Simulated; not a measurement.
Predict the output of the script below (Python API).

`transition_naag3.py`:
```python
import dft
import numpy as np
import pandas as pd


def fe3al(a_site, b_site, a):
    return (
        dft.Lattice.fcc(a)
        .space_group(225)
        .atom(a_site, [0, 0, 0])
        .atom(b_site, [0.5, 0.5, 0.5])
        .atom(b_site, [0.25, 0.25, 0.25])
        .primitive()
    )


def reo3(first, second, a):
    return (
        dft.Lattice.cubic(a)
        .space_group(221)
        .atom(first, [0, 0, 0])
        .atom(second, [0.5, 0, 0])
    )


def solve(name, crystal, pressure=0.0):
    calc = (
        crystal.calculation()
        .functional("PBEsol")
        .basis(500)
        .kpoints(spacing=0.33)
        .occupations("fermi_dirac", width=0.05)
    )
    calc = calc.relax(force_tolerance=0.01, max_steps=60, cell=True, pressure=pressure)
    return calc.run(threads=1)


def volume_per_atom(outcome):
    return abs(np.linalg.det(outcome.lattice.cell_ang)) / len(outcome.lattice.sites)

phases = {}
phases["Fe3Al"] = fe3al("Na", "Ag", 6.74)
phases["ReO3"] = reo3("Na", "Ag", 4.63)

pressures = [0, 10, 20, 30]
enthalpy, volume = {name: [] for name in phases}, {name: [] for name in phases}
for p in pressures:
    for name, crystal in phases.items():
        o = solve(name, crystal, pressure=p)
        volume[name].append(volume_per_atom(o))
        enthalpy[name].append(o.report["energy_sigma0_ev"] / len(o.lattice.sites) + p * volume[name][-1] / 160.21766)
gap = np.array(enthalpy["ReO3"]) - np.array(enthalpy["Fe3Al"])
rows = [(p, va, vb, 1000 * d) for p, va, vb, d in zip(pressures, volume["Fe3Al"], volume["ReO3"], gap)]
print(pd.DataFrame(rows, columns=["P (GPa)", "V Fe3Al (A^3/atom)", "V ReO3 (A^3/atom)", "H(ReO3) - H(Fe3Al) (meV/atom)"]).round(4).to_string(index=False))
crossings = [p0 - g0 * (p1 - p0) / (g1 - g0) for p0, p1, g0, g1 in zip(pressures, pressures[1:], gap, gap[1:]) if g0 * g1 < 0]
print("crossing near", [round(float(p), 1) for p in crossings], "GPa") if crossings else print("no crossing in this range")
```

```console
$ python transition_naag3.py
 P (GPa)  V Fe3Al (A^3/atom)  V ReO3 (A^3/atom)  H(ReO3) - H(Fe3Al) (meV/atom)
       0             17.9686            33.2890                      1212.5293
      10             16.0932            24.0662                      1864.8965
      20             14.9870            21.1138                      2297.5287
      30             14.2028            19.3653                      2647.2557
no crossing in this range
```

Reading the output:
- At a fixed pressure a relaxation lowers the enthalpy F + PV, while F alone can rise.
- For the metals among these phases the mesh is modest: differences between phases can be off by up to 40 meV an atom.
- Only these two structures are compared, at zero temperature and with their symmetry kept; either may be hypothetical, and another phase may be lower than both. Differences under about 40 meV an atom lie within the error of mesh and functional.
- The cells are prototypes set up for this calculation and needn't exist.
- Run time: 110 s on 1 thread of Arm Neoverse V1 (shared host), peak memory 0.53 GiB.

(Lines on the test bed's own set-up are left out of the output.)
